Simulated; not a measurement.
Two-dimensional V (square monolayer)

A guessed layer is relaxed in its plane on PAW files, symmetry kept. The start:

```yaml
crystal:
  lattice:
    - [3.06000, 0.00000, 0.00000]
    - [0.00000, 3.06000, 0.00000]
    - [0.00000, 0.00000, 22.00000]
  atoms:
    - { symbol: V, position: [0.00000, 0.00000, 0.50000] }
```

Computed with an electronic-structure code; functional PBE, scalar-relativistic. Settings: a Γ-centred 18×18×1 k mesh, Fermi–Dirac smearing of 0.03 eV, no spin polarisation. Methods: LAPW: all electrons, basis error target 1 meV/atom; PAW: frozen-core files, cutoff 420 eV.

The relaxation takes a 13×13×1 mesh and no images along the normal. Single points take 16 Å of vacuum and a dipole correction. Whether the layer is stable against distortions or other structures wasn't tested.

Problem. What geometry does it relax to?

Solution. a = 2.300 Å, flat, shortest distance 2.300 Å. LAPW, relaxing on from there, ends at a = 2.295 Å. The cell:
```xyz
1
Lattice="2.2996 0.0000 0.0000 0.0000 2.2996 0.0000 0.0000 0.0000 16.0000" Properties=species:S:1:pos:R:3 pbc="T T T"
V     0.0000    0.0000    8.0000
```

Problem. What are its gap and its levels against the vacuum?

Solution. LAPW: no gap, work function 4.98 eV. PAW: no gap, work function 4.98 eV.

Problem. How does its energy compare with the elements (V bcc)?

Solution. It lies at +2.182 eV/atom by LAPW and +2.181 eV/atom by PAW.

Problem. A field of 0.5 V/Å is applied along the normal, atoms held. What follows?

Solution. LAPW finds an induced dipole of 0.0595 e·Å a cell (PAW 0.0595), that is 4.07 Å for 4πα over the area, against 0.00 Å between the outer atoms; the gap is zero (PAW zero).

Problem. Both vectors of the plane are scaled by 1.06, heights and fractions held. What does LAPW give on a 17×17×1 mesh?

Solution. The energy rises by 130.6 meV/atom, the mean stress in the plane is -5.7 N/m (positive in compression), and the sheet is: no gap, work function 4.78 eV. Read as harmonic, ΔE/(A·ε²) = C11 + C12 ≈ 110 N/m with the atoms clamped, a rough figure, since a strain of this size isn't harmonic. The energy difference spans two meshes, which adds about a meV/atom of noise.

Time and hardware: 8 timed runs behind this took 4.4 to 37 s of wall time each (median 16 s), on 2 threads of Intel Xeon. Launch command: `dft run input.yaml --threads 2 --pin off --max-ram 4096MiB --backend cpu --events-out ev --progress --plain --runs-dir out`. The hosts were shared with other jobs. The program was a development build.
